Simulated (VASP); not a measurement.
The system is CeO.

```
Ce O
1.0
     2.88810    0.00000    0.00000
     0.00000    2.88810    0.00000
     0.00000    0.00000    2.88810
Ce O
1 1
Direct
  0.00000 0.00000 0.00000
  0.50000 0.50000 0.50000
```

The cell comes from a database or a generator and needn't be the stable form of this composition.

Base run:

| Property | Result |
| --- | --- |
| Program | VASP 6.6.1 |
| Functional | PBEsol |
| Potentials or basis | VASP PAW PBE potentials, release 64 (Ce, O) |
| Cutoff | 520 eV |
| k mesh | 7 × 7 × 7 |
| Occupations | gaussian, width 0.05 eV |
| Spin | collinear spin, random start |
| Starting moments | [-0.69, 0.0] μB |
| Hubbard terms | Ce f U = 5 eV |

Its results: band gap on the k mesh none (metal or under the smearing width); pressure 45.3 GPa.

**Question.** The run is repeated on the same cell with these changes: spin from collinear spin, random start to no spin polarisation; further incar settings from ALGO = Normal; EDIFF = 1e-06; NBANDS = 20 to ALGO = Normal; EDIFF = 1e-06; NBANDS = 16. What comes out?

**Answer.** Band gap on the k mesh none (metal or under the smearing width); pressure 43.1 GPa.

Caveats: the pressure on the cell as given is tens of GPa; the PAW data sets were made with another functional, which shifts forces and pressure a little; the magnetic or orbital state may not be the lowest (some runs); spin-orbit coupling is left out, which moves the levels of the heavy elements (some runs); U without spin polarisation on a metal has little footing (some runs).

Run times: of two timed runs behind this (PBEsol+U single point; inputs of 2 atoms), the shorter took 10 s of wall time and the longer 22 s, on one MPI rank of Intel Xeon Platinum 8488C (Sapphire Rapids). Launch command: `mpirun -np 1 vasp_std > vasp.out`. The hosts were shared, so the times are rough.
